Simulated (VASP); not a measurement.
# PbSe: relaxation of the cell

PbSe, Fm-3m (no. 225), 2 atoms in the cell. RevPBE; PAW potentials Pb_d_GW, Se_GW (PBE set).

What the run is for: choice of potentials; Relaxation passes: 2.

## Input

INCAR.step1:
```
GGA = RE
ISMEAR = 0
SIGMA = 0.03
LWAVE = F
LCHARG = F
NSW = 60
PREC = Accurate
LASPH = T
LREAL = F
ALGO = Normal
EDIFF = 1E-7
NELM = 120
GGA_COMPAT = F
IBRION = 2
ISIF = 3
EDIFFG = -0.005
NELMIN = 4
ENCUT = 500
EFERMI = MIDGAP
```

INCAR.step3, as INCAR.step1 but for:
```
- NSW = 60
- IBRION = 2
- ISIF = 3
- EDIFFG = -0.005
- NELMIN = 4
+ ISIF = 2
```

KPOINTS:
```
k-points
0
Gamma
  6 6 6
```

POSCAR.step1:
```
PbSe
1.0
    0.0000000000      3.0606500000      3.0606500000
    3.0606500000      0.0000000000      3.0606500000
    3.0606500000      3.0606500000      0.0000000000
Pb Se
1 1
Direct
    0.0000000000      0.0000000000      0.0000000000
    0.5000000000      0.5000000000      0.5000000000
```

Commands (each step's output is kept before the next begins):
```
cat potpaw_PBE.64/Pb_d_GW/POTCAR potpaw_PBE.64/Se_GW/POTCAR > POTCAR
cp INCAR.step1 INCAR
cp POSCAR.step1 POSCAR
mpirun -np 1 vasp_std > vasp.out
cp CONTCAR POSCAR
mpirun -np 1 vasp_std > vasp.out
cp CONTCAR POSCAR
cp INCAR.step3 INCAR
mpirun -np 1 vasp_std > vasp.out
```

## Result

- Volume (A^3): 61.579
- Pressure left (GPa): -0.01
- Ionic steps: 5
- SCF steps in all: 74

Ionic steps (each pass sets up its plane waves anew for its first cell):

| Pass | Step | Energy (eV) | Volume (A^3/atom) | Pressure (GPa) | SCF steps |
|---|---|---|---|---|---|
| 1 | 1 | -7.55651 | 28.6709 | 3.60 | 15 |
| 1 | 2 | -7.59715 | 31.4274 | -0.87 | 12 |
| 1 | 3 | -7.60079 | 30.7666 | 0.01 | 10 |
| 2 | 4 | -7.60391 | 30.7666 | 0.03 | 15 |
| 2 | 5 | -7.60391 | 30.7893 | -0.00 | 7 |

The volume after each pass is 30.7666, 30.7893 A^3/atom.

VASP 6.6.1 took 81 s on 1 core (Intel Xeon Platinum 8259CL @ 2.50GHz (Skylake/Cascade Lake)), a shared host.
